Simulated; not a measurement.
Theory: DFT PBE, scalar-relativistic, plane waves, PAW. All cells share a 420 eV cutoff and Γ-centred k meshes spaced about 0.3 Å⁻¹ or finer (0.25 for metals, 2π included). No spin polarisation.

Temperature and zero-point effects are left out.

Compare these two cells of Al₂W₃, each relaxed at this level.

A.

```yaml
crystal:
  lattice:
    - [-1.65404, 1.65404, 7.11198]
    - [1.65404, -1.65404, 7.11198]
    - [1.65404, 1.65404, -7.11198]
  atoms:
    - { symbol: Al, position: [0.40329, 0.40329, 0.00000] }
    - { symbol: Al, position: [0.59671, 0.59671, 0.00000] }
    - { symbol: W, position: [0.20338, 0.20338, 0.00000] }
    - { symbol: W, position: [0.79662, 0.79662, 0.00000] }
    - { symbol: W, position: [0.00000, 0.00000, 0.00000] }
```

B.

```yaml
crystal:
  lattice:
    - [2.23084, 1.28798, 4.56126]
    - [-2.23084, 1.28798, 4.56126]
    - [0.00000, -2.57595, 4.56126]
  atoms:
    - { symbol: Al, position: [0.60287, 0.60287, 0.60287] }
    - { symbol: Al, position: [0.39713, 0.39713, 0.39713] }
    - { symbol: W, position: [0.19102, 0.19102, 0.19102] }
    - { symbol: W, position: [0.80898, 0.80898, 0.80898] }
    - { symbol: W, position: [0.00000, 0.00000, 0.00000] }
```

Task: Which would you expect to be lower, and how large is the difference?

Result: B is lower, by 70 meV/atom. A has space group I4/mmm (No. 139), 15.6 Å³/atom and no gap on its mesh; B has Al and W ordered on bcc sites, space group R-3m (No. 166), 15.7 Å³/atom and no gap. Counting all near atoms (those within 1.25 times the shortest distance at each site; a plus sign parts nearer from farther groups), A has Al 10+4, W 10+4 and B has Al 8+6, W 8+6. Even the lower one lies +0.03 eV/atom against the reference forms of the elements (uncorrected), so neither is stable at this level. In A, around Al lie 9 W at 2.71–2.84 Å, 1 Al at 2.75 Å and 4 Al at 3.31 Å; W on a site of symmetry 4mm is surrounded by 4 W at 2.69 Å, 5 Al at 2.79–2.84 Å, 1 W at 2.89 Å and 4 W at 3.31 Å; W on a site of symmetry 4/mmm has 8 Al at 2.71 Å, 2 W at 2.89 Å and 4 W at 3.31 Å. In B, Al is surrounded by 7 W at 2.72–2.82 Å, 1 Al at 2.82 Å, 3 W at 3.11 Å and 3 Al at 3.11 Å; around W on a site of symmetry 3m lie 4 W at 2.61–2.66 Å, 4 Al at 2.79–2.82 Å, 3 Al at 3.11 Å and 3 W at 3.23 Å; W on a site of symmetry -3m is surrounded by 2 W at 2.61 Å, 6 Al at 2.72 Å and 6 W at 3.23 Å. Both come from trial cells of a structure search, whose lowest cell (I4/mmm, 15.7 Å³/atom) lies 36 meV/atom below the lower of the two.

Spin–orbit coupling, which can matter for W, is left out. Cells relaxed within their symmetry can be saddle points. Some structure types and database cells were kept out of the candidates from the start, so a known form may be missing.

Timing: 3 of the runs behind this (PBE cell relaxation; inputs of 5 atoms) needed 99 s to 2.3 min of wall time each, on one thread of Intel Xeon Platinum 8259CL (Skylake/Cascade Lake). Launch command: `dft run input.yaml --threads 1 --pin off --max-ram 2560MiB --backend cpu --events-out ev --progress --plain --runs-dir out`. The hosts were shared, and the program was a development build.
